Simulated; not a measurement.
Two free-standing sheets computed with an electronic-structure code: PbO2 (1T monolayer, relaxed with r2SCAN, a = 3.369 Å); TiS2 (1T monolayer, relaxed with r2SCAN, a = 3.425 Å). Levels count from the vacuum; they are Kohn-Sham or hybrid levels of free sheets, without interface dipoles, strain from stacking or quasiparticle shifts. All cells are spin-unpolarised, without nuclear motion, and some may be hypothetical.

```
 level  PbO2 valence top (eV)  PbO2 conduction bottom (eV)  TiS2 valence top (eV)  TiS2 conduction bottom (eV)
r2SCAN                  -8.47                        -6.74                  -6.12                        -5.77
 HSE06                  -9.20                        -6.68                  -6.35                        -5.51
  PBE0                  -9.60                        -6.36                  -6.67                        -5.17
```

**Work out the band offsets of the pair with HSE06.** Valence offset: -6.35 − (-9.20) = 2.85 eV, with TiS2 on top. Conduction offset: |-6.68 − (-5.51)| = 1.17 eV, with PbO2 lower.

**Which type of alignment is that, and where do carriers collect?** Type III: the conduction bottom of PbO2 lies 0.33 eV below the valence top of TiS2, so charge would flow and shift the levels. The levels disagree: r2SCAN type III, HSE06 type III, PBE0 type II.

**What is the lattice mismatch?** (3.425 − 3.369)/3.369 = +1.7 %, so a stack forms a moiré pattern or strains both layers.

**Do the edges of PbO2 straddle the water redox levels at pH 0, −4.44 and −5.67 eV?** The conduction bottom, -6.68 eV, lies 2.24 eV below H⁺/H₂, and the valence top, -9.20 eV, 3.53 eV below O₂/H₂O: no.

Where an edge lies off the special points, it is a point of the mesh or the k point where a search put PBE's edge or least direct gap, reused for the other functionals, whose own edges may lie a little apart.

The meshes of the hybrids are coarse, so their gaps aren't converged to the digits shown.

Cost: 12 timed runs behind this (inputs of 3 atoms) took 3.7 to 43 s of wall time each (median 14 s), on 2 threads of AMD EPYC 7R13 (Zen 3), plus one NVIDIA H100 GPU for 8 of the runs. For example: PBE band structure (2 runs), 3.7 to 4.3 s each on 2 threads; r2SCAN relaxation (2 runs), 4.9 to 13 s each on one NVIDIA H100 GPU, with 2 threads; PBE0 single point (2 runs), 19 to 25 s each on one NVIDIA H100 GPU, with 2 threads; PBE relaxation (2 runs), 15 to 43 s each on one NVIDIA H100 GPU, with 2 threads. Each time covers all that its run computed. The hosts were shared, and the program was a development build.
